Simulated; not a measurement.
# WTeSe: the cost of one run

Program: an electronic-structure code. Level of theory: DFT PBEsol+U (U_eff = 5 eV on W d), plane waves, PAW, no spin–orbit coupling unless a run says so. These are calculated values, not measurements.

2 further runs of the same task are left out: 2 that didn't finish.

## (1) The starting structure

The structure is trigonal, space group P3m1 (No. 156). The conventional cell has a = 3.437 Å, b = 3.437 Å, c = 24.474 Å, α = 90.00°, β = 90.00°, γ = 120.00°. Se (site symmetry 3m) is surrounded by 3 W at 2.58 Å. Te (site symmetry 3m) is surrounded by 3 W at 2.72 Å. Around W (site symmetry 3m) lie 6 Se at 2.58 Å. W (site symmetry 3m) has 6 Te at 2.72 Å as nearest neighbours.

As a file:

```
Se Te W
1.0
     3.43710    0.00000    0.00000
    -1.71855    2.97662    0.00000
     0.00000    0.00000   24.47413
Se Te W
2 2 2
Direct
  0.66667 0.33333 0.08328
  0.66667 0.33333 0.21765
  0.33333 0.66667 0.52770
  0.33333 0.66667 0.37512
  0.33333 0.66667 0.15043
  0.66667 0.33333 0.45142
```

An earlier series on this cell reached its lowest free state from «ferromagnetic start, free, default search», perhaps among other starts (it ended without moments).

## (2) Total moment locked, 3.60 μB per cell

Input file input.yaml:

```yaml
crystal:
  lattice:
    - [3.43710464, 0.0, 0.0]
    - [-1.71855232, 2.97661993, 0.0]
    - [0.0, 0.0, 24.47412973]
  atoms:
    - { symbol: Se, position: [0.6666666667, 0.3333333333, 0.083281] }
    - { symbol: Se, position: [0.6666666667, 0.3333333333, 0.217649] }
    - { symbol: Te, position: [0.3333333333, 0.6666666667, 0.527705] }
    - { symbol: Te, position: [0.3333333333, 0.6666666667, 0.375117] }
    - { symbol: W, position: [0.3333333333, 0.6666666667, 0.150433], spin: 1.8 }
    - { symbol: W, position: [0.6666666667, 0.3333333333, 0.451419], spin: 1.8 }
basis:
  ecutwfc: 420
  ecutrho_ratio: 4
kpoints:
  mp_grid: { grid: [6, 6, 1] }
hamiltonian:
  xc: pbesol
  hubbard:
    sites:
      - { site: 4, l: d, u_eff: 5.0, starting_ns: [{ spin: up, occupation_matrix: s4up }, { spin: down, occupation_matrix: s4down }] }
      - { site: 5, l: d, u_eff: 5.0, starting_ns: [{ spin: up, occupation_matrix: s5up }, { spin: down, occupation_matrix: s5down }] }
    occupation_matrices:
      s4up:
        matrix:
          - [0.97, 0.0, 0.0, 0.0, 0.0]
          - [0.0, 0.02, 0.0, 0.0, 0.0]
          - [0.0, 0.0, 0.02, 0.0, 0.0]
          - [0.0, 0.0, 0.0, 0.02, 0.0]
          - [0.0, 0.0, 0.0, 0.0, 0.97]
      s4down:
        matrix:
          - [0.02, 0.0, 0.0, 0.0, 0.0]
          - [0.0, 0.02, 0.0, 0.0, 0.0]
          - [0.0, 0.0, 0.02, 0.0, 0.0]
          - [0.0, 0.0, 0.0, 0.02, 0.0]
          - [0.0, 0.0, 0.0, 0.0, 0.02]
      s5up:
        matrix:
          - [0.97, 0.0, 0.0, 0.0, 0.0]
          - [0.0, 0.02005, 0.0, 0.0, 0.00665]
          - [0.0, 0.0, 0.02, 0.0, 0.0]
          - [0.0, 0.0, 0.0, 0.02, 0.0]
          - [0.0, 0.00665, 0.0, 0.0, 0.96995]
      s5down:
        matrix:
          - [0.02, 0.0, 0.0, 0.0, 0.0]
          - [0.0, 0.02, 0.0, 0.0, 0.0]
          - [0.0, 0.0, 0.02, 0.0, 0.0]
          - [0.0, 0.0, 0.0, 0.02, 0.0]
          - [0.0, 0.0, 0.0, 0.0, 0.02]
    ns_hold: { iters: 8 }
scf:
  occupations: { method: gaussian, width: 0.05 }
  lower_state_search: "off"
  max_iter: 150
output:
  forces: true
  stress: true
  eigenvalues: true
  populations: true
  hubbard: { sites: [{ site: 4, l: d }, { site: 5, l: d }] }
magnetization:
  spin_polarized: true
  initial_magnetization: 3.6
  spin_locking: { lock_magnetization: hard }
```

The typed matrices put 0.97 on the chosen orbitals and 0.02 on the others, and are held for 8 cycles. The lock stays on to the end, so the result is a constrained state.

Started as:

```console
> dft run input.yaml --threads 4 --pin off --max-ram 6144MiB --backend cpu --events-out ev --progress --plain --runs-dir out
```

**Question.** How long does this run take on 4 threads of Arm Neoverse V2, shared host, and how much memory does it need?

About 78 s, with a peak of 1.3 GiB.
